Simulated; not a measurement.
The guess for Na₄PrF was made by a generator: species swapped into a database cell of EuCu4Pd (P-6m2, No. 187), with Pr on the Eu sites, Na on the Cu sites and F on the Pd sites. Its size is a rough estimate.

```
CELL_PARAMETERS angstrom
5.59377 0.00000 0.00000
-2.79688 4.84435 0.00000
0.00000 0.00000 4.47375
ATOMIC_POSITIONS crystal
Na 0.33333 0.66667 0.00000
Na 0.65842 0.82921 0.50000
Na 0.17079 0.82921 0.50000
Na 0.17079 0.34158 0.50000
Pr 0.66667 0.33333 0.00000
F 0.00000 0.00000 0.00000
```

Theory: DFT PBE, scalar-relativistic, plane waves, PAW, and for the lanthanide a 4f-in-core norm-conserving potential. Cutoff 660 eV, Gaussian smearing, Γ-centred meshes. Cell and atoms relax first on a coarse mesh, the cell is then made exact in the group found at 0.06 to 0.08 Å, and last on a converged mesh; the steps can't lower the symmetry of their start. No spin polarisation.

A guess keeps its type if space group and coordination stay and the shape of the cell changes little (axis ratios within about 15 %, angles within 6°); the volume may change.

Question: Does it keep its structure type, or change into something else?

Answer: It doesn't keep its type. The symmetry stays P-6m2 (No. 187). The volume per atom grows by 44.8 %, from 20.2 to 29.3 Å³. The shortest distance goes from 2.73 Å (Na–Na) to 2.38 Å (Na–F). The ratio c/a of the conventional cell changes by a factor of 0.52. Counting neighbours within 15 % of an atom's shortest distance, the start has F 6, Na 6/8, Pr 18 and the end F 6, Na 2/8, Pr 2. In detail, at the end Na on a site of symmetry -6m2 is surrounded by 8 Na at 3.26–3.29 Å; around Pr lie 2 Pr at 3.29 Å; F has 6 Na at 2.38 Å; 1 more site not described.

Space group P-6m2 (No. 187). a = 7.856 Å, b = 7.856 Å, c = 3.285 Å, α = 90.00°, β = 90.00°, γ = 120.00°
```csv
atom,site,symmetry,x,y,z
Na,1c,-6m2,0.3333,0.6667,0.0000
Na,3k,mm2,0.7468,0.8734,0.5000
Pr,1e,-6m2,0.6667,0.3333,0.0000
F,1a,-6m2,0.0000,0.0000,0.0000
```

The last run used a 6×6×10 mesh (in the run's order of axes) for its 6-atom cell and Gaussian smearing of 0.10 eV. A structure relaxed within its symmetry needn't be a true minimum. Another cell of the same search, in R-3m, lies 188 meV/atom lower, so this cell isn't the stable form at this level.

The lanthanide is trivalent by construction, without f bands, f moments or other valences.

In counts of neighbours, a slash parts the counts of unlike sites.

Cost: 3 of the runs behind this (PBE cell relaxation; inputs of 6 atoms) needed 2.6 to 8.4 min of wall time each, on one thread of Arm Neoverse V1. Launch command: `dft run input.yaml --threads 1 --pin off --max-ram 2816MiB --backend cpu --events-out ev --progress --plain --runs-dir out`. The hosts were shared, so the times are rough. The program was a development build.
